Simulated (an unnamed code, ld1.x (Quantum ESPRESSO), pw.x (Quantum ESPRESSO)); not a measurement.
From atom to crystal: PAW potential for manganese

ld1.x (Quantum ESPRESSO) 7.5 input, shortened:

```
&input
   title='Mn', zed=25., rel=1, dft='PBESOL', iswitch=3,
   config='[Ar] 3d5 4s2 4p0'
 /
 &inputp
   pseudotype=3, lpaw=.true., tm=.true., lloc=-1, rcloc=1.15,
   nlcc=.true., new_core_ps=.true., rcore=0.70,
   which_augfun='BESSEL', rmatch_augfun=1.00
 /
6
3S  1  0   2.00   0.00  1.30  1.55  0.0
4S  2  0   2.00   0.00  1.30  1.55  0.0
3P  2  1   6.00   0.00  1.25  1.35  0.0
4P  3  1   0.00   0.00  1.25  1.35  0.0
3D  3  2   5.00   0.00  0.90  1.10  0.0
3D  3  2   0.00  -0.10  0.90  1.10  0.0
 &test
   configts(1)='3s2 3p6 3d5 4s2 4p0'
 /
```

Atomic tests: largest excitation error: +51 meV (all-electron minus pseudo) for 3s2 3p6 3d3 4s0 4p0, out of 7 test configurations; lowest eigenvalue of the overlap operator: -1.57 (p channel); it is negative, so in a basis up to 400 Ry S is not positive definite.

Crystal test: bcc Mn in pw.x 7.5, no spin, 17³ k-points, Fermi–Dirac smearing 0.01 Ry, cutoffs 170/900 Ry. The lattice is a test structure that the element need not adopt, and mesh and smearing are coarse. Spin polarisation and strong correlation are left out, which matters for this element.

pw.x input:

```
&control
  calculation='scf', prefix='x', pseudo_dir='./', outdir='./tmp', tstress=.true., disk_io='none'
/
&system
  ibrav=0, nat=1, ntyp=1, ecutwfc=170, ecutrho=900, nbnd=15,
  occupations='smearing', smearing='fd', degauss=0.01
/
&electrons
  conv_thr=1e-09, mixing_beta=0.4, electron_maxstep=70
/
ATOMIC_SPECIES
Mn 1.0 Mn.UPF
CELL_PARAMETERS angstrom
  -1.37542136 1.37542136 1.37542136
  1.37542136 -1.37542136 1.37542136
  1.37542136 1.37542136 -1.37542136
ATOMIC_POSITIONS crystal
Mn 0.0000 0.0000 0.0000
K_POINTS automatic
17 17 17 0 0 0
```

```bash
pw.x < Mn.scf.in > Mn.scf.out
```

Problem. How does the run end?

Solution. Failed (cdiaghg: S matrix not positive definite). The atomic test gives a lowest overlap eigenvalue of -1.57 in the p channel. The ghost test of this file was not conclusive. Its overlap operator is not positive definite. The log shows:

```
Message from routine setup:
     using ibrav=0 with symmetry is DISCOURAGED, use correct ibrav instead
     lattice parameter (alat)  =       4.5019  a.u.
     unit-cell volume          =      70.2367 (a.u.)^3
     number of electrons       =        15.00
     number of Kohn-Sham states=           15
     kinetic-energy cutoff     =     170.0000  Ry
     charge density cutoff     =     900.0000  Ry
     scf convergence threshold =      1.0E-09
     Exchange-correlation= SLA  PW   PSX  PSC
     number of k points=   165  Fermi-Dirac smearing, width (Ry)=  0.0100
     iteration #  1     ecut=   170.00 Ry     beta= 0.40
     Error in routine cdiaghg (59):
     S matrix not positive definite
```
